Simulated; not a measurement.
Level of theory: DFT PBE, scalar-relativistic, plane waves, PAW. All cells share a 420 eV cutoff and Γ-centred k meshes spaced at most about 0.3 Å⁻¹ (about 0.25 or finer for metals, 2π included). No spin polarisation.

Temperature and zero-point effects are left out.

Two forms of B3As4 were relaxed alike.

1.

```yaml
crystal:
  lattice:
    - [4.76896, 0.00000, 0.00000]
    - [0.00000, 4.76896, 0.00000]
    - [0.00000, 0.00000, 4.76896]
  atoms:
    - { symbol: B, position: [0.50000, 0.00000, 0.50000] }
    - { symbol: B, position: [0.00000, 0.50000, 0.50000] }
    - { symbol: B, position: [0.50000, 0.50000, 0.00000] }
    - { symbol: As, position: [0.75243, 0.75243, 0.24757] }
    - { symbol: As, position: [0.24757, 0.24757, 0.24757] }
    - { symbol: As, position: [0.75243, 0.24757, 0.75243] }
    - { symbol: As, position: [0.24757, 0.75243, 0.75243] }
```

2.

```yaml
crystal:
  lattice:
    - [3.39297, 0.00000, 0.00000]
    - [-1.69648, 2.93840, 0.00000]
    - [0.00000, 0.00000, 22.09078]
  atoms:
    - { symbol: B, position: [0.66667, 0.33333, 0.80693] }
    - { symbol: B, position: [0.66667, 0.33333, 0.72715] }
    - { symbol: B, position: [0.00000, 0.00000, 0.46025] }
    - { symbol: B, position: [0.00000, 0.00000, 0.53975] }
    - { symbol: B, position: [0.33333, 0.66667, 0.19307] }
    - { symbol: B, position: [0.33333, 0.66667, 0.27285] }
    - { symbol: As, position: [0.33333, 0.66667, 0.03408] }
    - { symbol: As, position: [0.66667, 0.33333, 0.96592] }
    - { symbol: As, position: [0.00000, 0.00000, 0.83683] }
    - { symbol: As, position: [0.33333, 0.66667, 0.69286] }
    - { symbol: As, position: [0.33333, 0.66667, 0.42810] }
    - { symbol: As, position: [0.66667, 0.33333, 0.57190] }
    - { symbol: As, position: [0.00000, 0.00000, 0.16317] }
    - { symbol: As, position: [0.66667, 0.33333, 0.30714] }
```

Question: Which form is favoured at zero pressure, and by what margin per atom?

Answer: Cell 1 is lower, by 68 meV/atom. Cell 1 has space group P-43m (No. 215), 15.5 Å³/atom and no gap on its mesh; cell 2 has space group P-3m1 (No. 164), 15.7 Å³/atom and no gap. Counting As atoms around B (those within 1.25 times the shortest such distance or 1.15 times the sum of covalent radii, 1.27 where that leaves under three), cell 1 has B 4 and cell 2 has B 3. Cell 2 holds B–B pairs (shortest 1.76 Å) and As–As nets (shortest 2.47 Å); in cell 1 the shortest B–B distance is 3.37 Å and the shortest As–As distance is 3.34 Å. Even the lower one lies +0.22 eV/atom against the reference forms of the elements (uncorrected), so neither is stable at this level. In cell 1, around B lie 4 As at 2.07 Å; As has 3 B at 2.07 Å. In cell 2, around B on its first site lie 1 B at 1.76 Å and 3 As at 2.07 Å; around B on its second site lie 1 B at 1.76 Å and 3 As at 2.10 Å; As on its first site has 3 As at 2.47 Å; 4 more sites not described. Both come from invented guesses.

Weakly bound directions are ill-defined at this level, which has no dispersion term (P-3m1), and this can change margins and order among such cells. In P-43m an odd number of electrons in the primitive cell allows no gap without spin; a larger cell or a magnetic state could open one. Cells relaxed within their symmetry can be saddle points.
